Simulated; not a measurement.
A crystal relaxed with r2SCAN in a plane-wave code has space group R-3m:H (No. 166) and a = 3.177 Å, c = 14.775 Å.

```
atom  site       x       y       z
  Xx    3a  0.0000  0.0000  0.0000
  Sc    3b  0.6667  0.3333  0.8333
   O    6c  0.3333  0.6667  0.9061
```

With r2SCAN the valence top lies at k = (-0.052, 0.255, 0.255) and the conduction bottom at Γ, 1.36 eV higher; the smallest vertical gap, at Γ, is 2.01 eV. The HSE06 gap is indirect, 2.91 eV (k = (-0.052, 0.255, 0.255) to Γ), below the direct gap of 3.73 eV at Γ. Meshes: r2SCAN 10×10×10, HSE06 6×6×6. r2SCAN's ε∞ is 6.0 along x and y, 6.1 along z.

Q: Which element is Xx?
A. Au
B. Cu
C. Ag
D. Li

A: B. Xx is Cu: an ordered 4-atom cell of CuScO2 on the rocksalt lattice (R-3m). Around Cu lie 6 O at 2.30 Å; around Sc lie 6 O at 2.13 Å; around O lie 3 Sc at 2.13 Å and 3 Cu at 2.30 Å.

No spin polarisation and no zero-point or thermal motion; the cell was built from a prototype and may be hypothetical.

Where an edge lies off the special points, it is a point of the mesh or the k point where a search put PBE's edge or least direct gap, reused for the other functionals, whose own edges may lie a little apart.

Coordinates of k points refer to the reciprocal vectors of the primitive cell of the runs.

Cost: 8 timed runs behind this (inputs of 4 atoms) needed 3.7 s to 3.3 min of wall time each (median 18 s), on 2 threads of Arm Neoverse V2. For example: PBE band structure, 3.7 s; r2SCAN single point, 7.8 s; PBE relaxation, 17 s; r2SCAN relaxation, 20 s; HSE06 single point, 2.3 min. Each time covers all that its run computed. The hosts were shared, so the times are rough. The program was a development build.
